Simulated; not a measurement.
These are results of an electronic-structure code, DFT PBE, scalar-relativistic, plane waves, PAW, not measurements. The screen uses 420 eV, coarse Γ-centred meshes (up to 0.6 Å⁻¹ on the start cell), Gaussian smearing of 0.15 eV, tolerances of 0.08 eV/Å and 0.8 GPa and 16 steps at most, with the symmetry of each start kept. Magnetic atoms start with parallel moments. Energies are free energies per atom, good to about 0.1 eV/atom between metallic cells, end volumes are rough, and groups of ends are read at 0.1 Å.

Two trial cells of Mo₂Se₅, not yet relaxed:

A.

Space group P2_1/m (No. 11). a = 5.750 Å, b = 3.320 Å, c = 16.600 Å, α = 90.00°, β = 90.00°, γ = 90.00°
| atom | site | symmetry | x | y | z |
| --- | --- | --- | --- | --- | --- |
| Mo | 2e | m | 0.4167 | 0.2500 | 0.6970 |
| Mo | 2e | m | 0.9167 | 0.7500 | 0.6970 |
| Se | 2e | m | 0.5833 | 0.7500 | 0.7976 |
| Se | 2e | m | 0.5833 | 0.7500 | 0.5964 |
| Se | 2e | m | 0.0833 | 0.2500 | 0.5964 |
| Se | 2e | m | 0.0833 | 0.2500 | 0.7976 |
| Se | 2e | m | 0.1440 | 0.2500 | 0.0000 |

B.

Space group Pmmm (No. 47). a = 4.817 Å, b = 5.105 Å, c = 8.145 Å, α = 90.00°, β = 90.00°, γ = 90.00°
| atom | site | symmetry | x | y | z |
| --- | --- | --- | --- | --- | --- |
| Mo | 1d | mmm | 0.5000 | 0.0000 | 0.5000 |
| Mo | 1a | mmm | 0.0000 | 0.0000 | 0.0000 |
| Se | 2q | mm2 | 0.0000 | 0.0000 | 0.3190 |
| Se | 1h | mmm | 0.5000 | 0.5000 | 0.5000 |
| Se | 1b | mmm | 0.5000 | 0.0000 | 0.0000 |
| Se | 1e | mmm | 0.0000 | 0.5000 | 0.0000 |

Question: Compare their energies before and after the relaxation.

Answer: As given, A is lower by 0.66 eV/atom. Relaxed, A is lower by 0.63 eV/atom, so the order holds. A goes from P2_1/m at 22.6 Å³/atom to P2_1/m at 25.4 Å³/atom and gains 0.03 eV/atom. B goes from Pmmm at 28.6 Å³/atom to Pmmm at 26.5 Å³/atom and gains 0.07 eV/atom. The closest pair in A goes from Se–Se at 2.34 Å to Se–Se at 2.39 Å. The closest pair in B goes from Mo–Se at 2.41 Å to Mo–Se at 2.32 Å. At the end: counting Se atoms around Mo (those within 1.25 times the shortest such distance or 1.15 times the sum of covalent radii, 1.27 where that leaves under three; a plus sign parts nearer from farther groups; a slash parts the counts of unlike sites), A has Mo 6 and B has Mo 2+4/6. A holds Se–Se chains (shortest 2.39 Å); in B the shortest Se–Se distance is 2.93 Å, near bonding range too.

Weakly bound directions are ill-defined at this level, which has no dispersion term (P2_1/m), and this can change margins and order among such cells. Other magnetic orders may lie lower.

Run times: of two of the runs behind this (PBE cell relaxation; inputs of 7 to 14 atoms), the shorter took 40 s of wall time and the longer 2.7 min, on one thread of Intel Xeon Gold 6455B (Sapphire Rapids). Launch command: `dft run input.yaml --threads 1 --pin off --max-ram 2560MiB --backend cpu --events-out ev --progress --plain --runs-dir out`. The hosts were shared with other jobs. The program was a development build.
